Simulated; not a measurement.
**Structure search for Tl2Sn2H5**

All numbers below come from DFT PBE, scalar-relativistic, plane waves, PAW. All cells share a 420 eV cutoff and Γ-centred k meshes spaced at most about 0.3 Å⁻¹ (about 0.25 or finer for metals, 2π included). No spin polarisation.

Formation energies are uncorrected and refer to the elements' standard structures at the same level (H₂ as a molecule). The references include grey tin.

Temperature and zero-point effects are left out. Larger cells and other orderings weren't all tried, so the list isn't exhaustive. The k mesh leaves some 4 meV/atom of noise in the energy of each metallic cell. No dispersion correction is applied, so the spacing and binding between layers, chains or molecules are poorly described (R-3m), and this can change margins and order among such cells. These runs have no spin–orbit coupling, which can matter for Tl. With hydrogen, zero-point motion can shift formation energies by some tens of meV/atom.

Invented guesses were relaxed alike, and ends that match in structure were merged. ΔE counts from the first row. Coordination counts H atoms around Sn and Tl (those within 1.25 times the shortest such distance or 1.15 times the sum of covalent radii; a plus sign parts nearer from farther groups; the shortest distance is added where it is long for a bond; a slash parts the counts of unlike sites). The ends were matched against large subsets of the Crystallography Open Database and the Materials Project, so a missing match doesn't prove that a structure is unreported.

```
#           reached from  type and space group  atoms  Å³/atom                                        coordination  ΔE (meV/atom)  gap on mesh (eV)  in databases
1  K2Bi2O5 type (P4/mmm)      P4/mmm (No. 123)      9     16.5                 Tl 8 from 3.0 Å/12 from 2.9 Å, Sn 5              0              0.00      no match
2            random cell        R-3m (No. 166)      9     15.2                  Tl 1+6 from 2.8 Å, Sn 3 from 2.5 Å            294              0.00      no match
3            random cell      P6/mmm (No. 191)      9     17.1  Tl 2+6 from 3.1 Å, Sn 6+6 from 2.7 Å/24 from 4.1 Å            303              0.00      no match
```

The lowest: Space group P4/mmm (No. 123), tetragonal, a = 4.351 Å, c = 7.866 Å. Tl on its first site has 8 H at 2.99 Å (long contacts); Tl on its second site has 8 H at 2.88 Å and 4 H at 3.08 Å; Sn is surrounded by 5 H at 2.09–2.19 Å; H on a site of symmetry 2mm is surrounded by 2 Sn at 2.19 Å, 2 H at 2.88 Å and 4 Tl at 2.88–2.99 Å; H on a site of symmetry 4/mmm is surrounded by 2 Sn at 2.09 Å, 8 H at 2.88 Å and 4 Tl at 3.08 Å. Its energy over the elements is +0.37 eV/atom. It can't be a ground state, since the elements alone are lower. An observed structure of this formula, if there is one, may be missing.

```yaml
crystal:
  lattice:
    - [4.35087, 0.00000, 0.00000]
    - [0.00000, 4.35087, 0.00000]
    - [0.00000, 0.00000, 7.86645]
  atoms:
    - { symbol: Tl, position: [0.00000, 0.00000, 0.00000] }
    - { symbol: Tl, position: [0.00000, 0.00000, 0.50000] }
    - { symbol: Sn, position: [0.50000, 0.50000, 0.23472] }
    - { symbol: Sn, position: [0.50000, 0.50000, 0.76528] }
    - { symbol: H, position: [0.50000, 0.00000, 0.26093] }
    - { symbol: H, position: [0.50000, 0.00000, 0.73906] }
    - { symbol: H, position: [0.50000, 0.50000, 0.50000] }
    - { symbol: H, position: [0.00000, 0.50000, 0.26093] }
    - { symbol: H, position: [0.00000, 0.50000, 0.73906] }
```

The second: Space group R-3m (No. 166), trigonal, a = 3.246 Å, c = 44.885 Å. Around Tl lie 1 H at 2.83 Å, 6 Tl at 3.25 Å and 6 H at 3.26 Å; Sn is surrounded by 3 H at 2.48 Å; H on a site of symmetry 2/m has 6 H at 1.62 Å (long contacts); H on a site of symmetry -3m is surrounded by 6 Sn at 2.48 Å; 1 more site not described. Counting H atoms around Sn and Tl, the first has Tl 8 from 3.0 Å/12 from 2.9 Å, Sn 5 and the second has Tl 1+6 from 2.8 Å, Sn 3 from 2.5 Å. Cells relaxed within their symmetry can be saddle points. Some types were kept out of the candidates beforehand, so the set may lack a known form.
